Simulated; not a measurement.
# Kick test of a cell of MgZn₂O₃

The cell was found from a structure generator's guess, not taken from experiment.

All numbers below come from DFT PBE, scalar-relativistic, plane waves, PAW. Plane waves to 420 eV, a k mesh through Γ of 12×12×4 on the computed 6-atom cell and Gaussian smearing (0.02 eV); no spin polarisation.

The cell below (6 atoms, space group P3m1 (No. 156)) is relaxed within its symmetry.

```yaml
crystal:
  lattice:
    - [3.26760, 0.00000, 0.00000]
    - [-1.63380, 2.82982, 0.00000]
    - [0.00000, 0.00000, 7.96447]
  atoms:
    - { symbol: Mg, position: [0.33333, 0.66667, 0.33044] }
    - { symbol: Zn, position: [0.00000, 0.00000, 0.00186] }
    - { symbol: Zn, position: [0.66667, 0.33333, 0.66660] }
    - { symbol: O, position: [0.00000, 0.00000, 0.25268] }
    - { symbol: O, position: [0.66667, 0.33333, 0.91747] }
    - { symbol: O, position: [0.33333, 0.66667, 0.58094] }
```

For the test a repeat of it with 12 atoms (edges 3.27, 5.66, 7.96 Å) was strained at random (σ = 1.5 % a component), the atoms were moved at random (σ = 0.15 Å), and all was relaxed again on a coarse 4×4×2 mesh (in the run’s order of axes) with 0.10 eV smearing, with no symmetry imposed.

Problem. Does it come back?

Solution. It returns, within 1 meV/atom of the unmoved cell on that mesh and with the same symmetry when read at 0.1 Å (P1 at 0.01 Å, so small strains and shifts remain). No instability shows in this cell; modes of other wave vectors, which need another repeat, aren't tested.

Wall times, where recorded: PBE single point (12 atoms), 3.4 s; PBE cell relaxation (2 runs, 6 to 12 atoms), 8.9 to 32 s each. They ran on 4 threads of Arm Neoverse V2. Launch command: `dft run input.yaml --threads 4 --pin off --max-ram 8192MiB --backend cpu --events-out ev --progress --plain --runs-dir out`. Each time covers all that its run computed. The hosts were shared, so the times are rough. The program was a development build.
